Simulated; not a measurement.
**CsGeBr3: from a trial structure to a relaxed crystal**

Level of theory: DFT PBE, scalar-relativistic, plane waves, PAW. Cutoff 420 eV, Γ-centred k mesh, Gaussian smearing, no spin polarisation in the final step.

CsGeBr3 was placed on the hexagonal perovskite (2H) structure type (P6_3/mmc, No. 194), with Cs in place of Ba, Ge in place of Ni, Br in place of O, at a guessed volume.

```
Cs Ge Br
1.0
     7.91840    0.00000    0.00000
    -3.95920    6.85754    0.00000
     0.00000    0.00000    6.76510
Cs Ge Br
2 2 6
Direct
  0.33333 0.66667 0.75000
  0.66667 0.33333 0.25000
  0.00000 0.00000 0.50000
  0.00000 0.00000 0.00000
  0.14600 0.29200 0.25000
  0.85400 0.14600 0.75000
  0.85400 0.70800 0.75000
  0.14600 0.85400 0.25000
  0.70800 0.85400 0.25000
  0.29200 0.14600 0.75000
```

Cell and atoms relax at zero pressure; the relaxation can't lower the symmetry of the start. After a coarse first stage the cell is made exact in the group found at 0.06 Å.

The zero of energy is the elements' standard structures at the same level; no fitted shifts are applied.

Q: What does it relax into?

A: It keeps P6_3/mmc (No. 194). The result still has the hexagonal perovskite (2H) structure. Conventional cell: a = 7.921 Å, c = 6.936 Å. Cs is coordinated by 12 Br at 3.96–4.18 Å (next Ge at 4.89 Å); around Ge lie 6 Br at 2.83 Å and 2 Ge at 3.47 Å; around Br lie 2 Ge at 2.83 Å.

```xyz
10
Lattice="7.9209 0.0000 0.0000 -3.9604 6.8597 0.0000 0.0000 0.0000 6.9360" Properties=species:S:1:pos:R:3 pbc="T T T"
Cs    0.0000    4.5731    5.2020
Cs    3.9604    2.2866    1.7340
Ge    0.0000    0.0000    3.4680
Ge    0.0000    0.0000    0.0000
Br    0.0000    2.2418    1.7340
Br    5.9794    1.1209    5.2020
Br    3.9604    4.6178    5.2020
Br   -2.0190    5.7388    1.7340
Br    2.0190    5.7388    1.7340
Br    1.9415    1.1209    5.2020
```

Q: What are its volume, energy, density and gap?

A: The volume per atom is 37.69 Å³, the density is 3.92 g/cm³ and the energy over the elements is -1.120 eV/atom. The gap on the 6×6×4 mesh is 2.54 eV.

The final run used a 6×6×4 mesh on its 10-atom cell and 0.02 eV smearing. Symmetry constrained the relaxation, so the result can be a saddle point. The steps took about 40 core-seconds in all.

Cost: 3 runs of about 0.74 core-minutes in all, on AMD EPYC 9R45 (Zen 5) (shared hosts).